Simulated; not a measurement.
All numbers below come from an electronic-structure code, DFT PBE, scalar-relativistic, plane waves, PAW. Settings: cutoff 420 eV, Γ-centred meshes spaced at most about 0.3 Å⁻¹, and about 0.25 Å⁻¹ or finer for metals (2π included), Gaussian smearing. No spin polarisation in the final relaxations.

These are static total energies at zero pressure. All come from trial cells, and lower structures may exist.

**Question.** Which of these relaxed structures of B is the lowest in energy?
1.

```
B
1.0
     2.35116    0.00000    0.00000
    -1.17558    2.03617    0.00000
     0.00000    0.00000    9.49364
B
7
Direct
  0.33333 0.66667 0.78068
  0.66667 0.33333 0.92416
  0.33333 0.66667 0.07584
  0.66667 0.33333 0.21932
  0.33333 0.66667 0.36179
  0.00000 0.00000 0.50000
  0.66667 0.33333 0.63821
```

2.

```
B
1.0
     1.71197    0.00000    0.00000
    -0.85598    1.48261    0.00000
     0.00000    0.00000    4.02074
B
1
Cartesian
  0.0000 0.0000 2.0104
```

3.

```
B
1.0
     2.78378    0.00000    0.00000
    -1.39189    2.41082    0.00000
     0.00000    0.00000    4.90243
B
5
Cartesian
  0.0000 1.6072 2.8324
  1.3919 0.8036 3.7551
  0.0000 0.0000 0.0000
  0.0000 1.6072 1.1473
  1.3919 0.8036 2.0701
```

4.

```
B
1.0
     3.39226    0.00000    0.00000
    -1.69613    2.93779    0.00000
     0.00000    0.00000    3.50737
B
5
Direct
  0.33333 0.66667 0.50000
  0.66667 0.33333 0.50000
  0.50000 0.50000 0.00000
  0.50000 0.00000 0.00000
  0.00000 0.50000 0.00000
```

**Answer.** 3. It has space group P-3m1 (No. 164); the next, 2, with space group P6/mmm (No. 191), lies 104 meV/atom higher. Counting all near atoms (those within 1.25 times the shortest such distance or 1.15 times the sum of covalent radii, 1.27 where that leaves under three; a plus sign parts nearer from farther groups; a slash parts the counts of unlike sites), the lowest has B 6/1+6/7 and the next has B 6.

No dispersion correction is applied, so the spacing and binding between layers, chains or molecules are poorly described (P6/mmm at 10.2 Å³/atom), and this can change margins and order among such cells. Cells relaxed within their symmetry can be saddle points. The part of the Crystallography Open Database at hand lists B in space groups No. 58, 134, 166; no cell shown has one of them. Some types were kept out of the candidates beforehand, so the set may lack a known form.

Run times: 4 of the runs behind this (PBE cell relaxation) took 9.1 to 36 s of wall time each, on one thread of Intel Xeon 6975P-C (Granite Rapids). Launch command: `dft run input.yaml --threads 1 --pin off --max-ram 2560MiB --backend cpu --events-out ev --progress --plain --runs-dir out`. The hosts were shared with other jobs. The program was a development build.
